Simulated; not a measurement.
The calculation used DFT PBE, scalar-relativistic, plane waves, PAW. Each cell gets a short relaxation within its symmetry: 420 eV, a coarse mesh through Γ, smearing of 0.2 eV, at most 16 steps to 0.08 eV/Å and 0.8 GPa. No spin polarisation. Energies are free energies per atom, good to about 0.1 eV/atom between metallic cells, end volumes are rough, and groups of ends are read at 0.1 Å.

Two unrelaxed guesses for Sn3F2:

A.

```
Sn F
1.0
    -1.80039    1.80039    8.08577
     1.80039   -1.80039    8.08577
     1.80039    1.80039   -8.08577
Sn F
3 2
Direct
  0.40000 0.40000 0.00000
  0.60000 0.60000 0.00000
  0.00000 0.00000 0.00000
  0.20000 0.20000 0.00000
  0.80000 0.80000 0.00000
```

B.

```
Sn F
1.0
     4.62635    0.00000    0.00000
    -2.31317    4.00654    0.00000
     0.00000    0.00000    6.05357
Sn F
3 2
Direct
  0.55312 0.00000 0.00000
  0.00000 0.55312 0.00000
  0.44688 0.44688 0.00000
  0.00000 0.00000 0.50000
  0.00000 0.00000 0.00000
```

Problem. Which is lower as given, and which after relaxing?

Solution. As given, A is lower by 2.53 eV/atom. Relaxed, A is lower by 0.60 eV/atom, so the order holds. A goes from I4/mmm at 21.0 Å³/atom to I4/mmm at 20.5 Å³/atom and gains 0.52 eV/atom. B goes from P-62m at 22.4 Å³/atom to P-62m at 28.9 Å³/atom and gains 2.45 eV/atom. The closest pair in A goes from Sn–F, F–F and Sn–Sn at 3.02 Å to Sn–F at 2.21 Å. The closest pair in B goes from Sn–F at 2.07 Å to Sn–F at 2.24 Å. At the end: counting F atoms around Sn (those within 1.25 times the shortest such distance or 1.15 times the sum of covalent radii; the shortest distance is added where it is long for a bond; a slash parts the counts of unlike sites), A has Sn 1/2 from 3.4 Å and B has Sn 1.

Weakly bound directions are ill-defined at this level, which has no dispersion term (I4/mmm), and this can change margins and order among such cells.

Of two of the runs behind this (PBE cell relaxation; inputs of 5 atoms), the shorter took 46 s of wall time and the longer 69 s, on one thread of Intel Xeon Platinum 8259CL (Skylake/Cascade Lake). Launch command: `dft run input.yaml --threads 1 --pin off --max-ram 2560MiB --backend cpu --events-out ev --progress --plain --runs-dir out`. The hosts were shared with other jobs. The program was a development build.
